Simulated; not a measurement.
A single-point calculation of B₄Sb₃As as one 8-atom ordering (P-43m) on the zincblende lattice with the program, at the level HSE06. The cell was relaxed beforehand with r2SCAN.

input.yaml:
```yaml
crystal:
  lattice:
    - [5.1363420754, 0.0, 0.0]
    - [0.0, 5.1363420754, 0.0]
    - [0.0, 0.0, 5.1363420754]
  atoms:
    - { symbol: As, position: [0.0, 0.0, 0.0] }
    - { symbol: B, position: [0.7604298363, 0.7604298363, 0.7604298363] }
    - { symbol: Sb, position: [0.5, 0.5, 0.0] }
    - { symbol: B, position: [0.2395701637, 0.2395701637, 0.7604298363] }
    - { symbol: Sb, position: [0.5, 0.0, 0.5] }
    - { symbol: B, position: [0.2395701637, 0.7604298363, 0.2395701637] }
    - { symbol: Sb, position: [0.0, 0.5, 0.5] }
    - { symbol: B, position: [0.7604298363, 0.2395701637, 0.2395701637] }
kpoints:
  mp_grid: { grid: [4, 4, 4] }
  band_path:
    path:
      - [0.0, 0.0, 0.0]
      - [0.0, 0.5, 0.0]
      - [0.5, 0.5, 0.0]
      - [0.5, 0.5, 0.5]
      - [0.0, 0.0, 0.161458]
    npoints: 1
hamiltonian:
  xc: hse06
scf:
  occupations: { method: fixed }
  n_extra_bands: 6
output:
  forces: true
  stress: true
  eigenvalues: true
```

Command: `dft run input.yaml --threads 4 --pin off --max-ram 6451MiB --backend cpu --events-out ev --progress --plain --runs-dir out`.

**Question.** It ran on 4 threads of AMD EPYC 9R45 96-Core Processor (Zen 5), on a shared host, load about 0.3 per core. About how long did it take, and how much host memory at the peak?

**Answer.** About 39 s, with a peak of 2.6 GiB.

**Question.** Predict the output.

**Answer.** Main lines of the log:
```
Functional definition: HSE06
Crystal: 8 atoms, lattice volume = 135.507 Å³
Basis set: ecut = 420 eV, 2601 PW (Γ)
Bands: 42, of which v1, the nominal top of the filled ones, is band 36 counted from 1 (35 counted from 0)
Symmetry: 24 space group operations
Space group: P-43m (ITA 215)
k-points: 10 of 64 (time reversal used)
Exchange kernel: α = 0.2500, screened, ω = 0.2079 Å⁻¹, Wigner–Seitz truncation, v(0) = 1045.7482 eV·Å³, q-mesh 4×4×4
preconditioner: auto → none  [insulator: Δε(μ)=1.315 eV  ℏωp=18.0 eV]
hybrid outer 1: dexx = +1.896e-2 eV, tail = 1.22e-4 eV
hybrid outer 2: dexx = +1.534e-6 eV, tail = 3.52e-8 eV, Δε = 1.62e-3 eV, ΔF = 1.25e-4 eV/Å
Free energy (F): -24945.569922 eV
Fermi energy:    10.361126 eV
--- Forces (eV/Å), atoms counted from 1 ---
  atom   1  As      0.00000      0.00000      0.00000
  atom   2  B     -0.00970    -0.00970    -0.00970
  atom   3  Sb      0.00000      0.00000      0.00000
  atom   4  B       0.00970      0.00970    -0.00970
  atom   5  Sb      0.00000      0.00000      0.00000
  atom   6  B       0.00970    -0.00970      0.00970
  atom   7  Sb      0.00000      0.00000      0.00000
  atom   8  B     -0.00970      0.00970      0.00970
--- Stress (GPa, compression-positive) ---
       -1.392009       0.000000       0.000000
        0.000000      -1.392009       0.000000
        0.000000       0.000000      -1.392009
  P = ⅓ Tr σ = -1.3920 GPa (-13.920 kbar)
--- Band table (eV; the first three rows and the last of 10) ---
  k-point 0: bands = […, 6.4459, 6.4459, 6.4459, 10.3611, 10.3611, 10.3611, 11.7250, 11.7250, 11.7250, 12.1692, …]
  k-point 1: bands = […, 5.8242, 6.6095, 6.6095, 8.8524, 9.2660, 9.2660, 11.7289, 12.9461, 13.1097, 13.1097, …]
  k-point 2: bands = […, 6.0116, 6.3085, 7.3802, 7.3802, 7.9664, 7.9664, 12.1862, 12.3041, 14.5442, 14.9106, …]
  k-point 9: bands = […, 7.9195, 8.7575, 8.7575, 8.7575, 8.9295, 8.9295, 12.0176, 13.2674, 13.2674, 13.2674, …]
```
Iteration counts and the last digits belong to this one run.

The rows of the band table are 0: (0, 0, 0) = Γ, 1: (0, 0, 1/4), 2: (0, 0, -1/2) = X, 9: (-1/2, -1/2, -1/2) = R.

Levels at the listed points, from bands.tsv (eV from the Fermi energy, bands near the gap, counted from 0):
```tsv
# k_distance	band_31	band_32	band_33	band_34	band_35	band_36	band_37	band_38	band_39
# fermi_ev = 10.361126
# [0, 0, 0] at k_distance = 0.000000
# [0, 0.5, 0] at k_distance = 0.611640
# [0.5, 0.5, 0] at k_distance = 1.223280
# [0.5, 0.5, 0.5] at k_distance = 1.834920
# [0, 0, 0.161458] at k_distance = 2.793937
# levels_relative_to = fermi_ev
0.000	-3.915	-3.915	0.000	0.000	0.000	1.364	1.364	1.364	1.808
0.612	-4.053	-2.981	-2.981	-2.395	-2.395	1.825	1.943	4.183	4.549
1.223	-4.893	-2.300	-2.300	-1.841	-1.504	2.988	3.567	3.986	3.986
1.835	-1.604	-1.604	-1.604	-1.432	-1.432	1.656	2.906	2.906	2.906
2.794	-3.914	-3.914	-0.722	-0.545	-0.545	1.328	1.991	1.991	2.273
```
In order the rows are Γ, X, M, R, Γ–X (0.32).

With HSE06 the valence top lies at Γ and the conduction bottom at Γ–X (0.32 of the way from Γ), 1.33 eV higher; the smallest vertical gap, at Γ, is 1.36 eV. Edges are sought over the mesh and the listed points. At this geometry HSE06 finds -1.4 GPa, compression counted positive: its own equilibrium volume is smaller. The stress of a hybrid is loosely converged here.

No spin polarisation and no zero-point or thermal motion; the cell was built from a prototype and may be hypothetical.

Spin-orbit coupling is left out, which matters wherever the heavy atoms make up the band edges.

The meshes of the hybrids are coarse, so their gaps aren't converged to the digits shown.
